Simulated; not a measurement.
`[BH2][Zn][CH2]C` + `CCO[SiH2]N` → diethylzinc + `BO[SiH2]N`  (redistribution)

Isolated molecules relaxed with PBE0-D4/def2-TZVP; ΔE leaves out vibrations. CCSD(T)/CBS is the MP2 limit (def2-TZVPP, def2-QZVPP) plus CCSD(T) − MP2 in def2-TZVPP, frozen cores. DFT in def2-TZVPP. B3LYP here is the variant with VWN-RPA as its local correlation; programs differ in this. Scalar relativity is left out up to krypton. One conformer a species, not always the lowest.

Q: Is it downhill or uphill in electronic energy at CCSD(T)/CBS, and by how much? (An estimate is asked.)

A: the program gave: Downhill: ΔE = -217.4 kJ/mol.

Q: What do these levels give: PBE-D4, B3LYP-D4, MP2/def2-TZVPP, SCS-MP2/def2-TZVPP, MP2/def2-QZVPP, HF/CBS(def2)? (Best estimate.)

A: the program gave: PBE-D4 -212.7, B3LYP-D4 -215.3, MP2/def2-TZVPP -229.6, SCS-MP2/def2-TZVPP -222.1, MP2/def2-QZVPP -230.3, HF/CBS(def2) -206.1 kJ/mol.

Largest T1 diagnostic among the species: 0.013.

In def2-TZVPP, CCSD(T) changes the Hartree–Fock value by −11.5 kJ/mol (the triples alone add −2.4 kJ/mol) and MP2 by −24.5 kJ/mol.

Wall times of runs on species here: CCSD(T)/def2-TZVPP single point (2 runs), 78 s to 6.5 min each. They ran on 2 to 4 threads of Arm Neoverse V1 or Arm Neoverse V2. Shared hosts; development build.
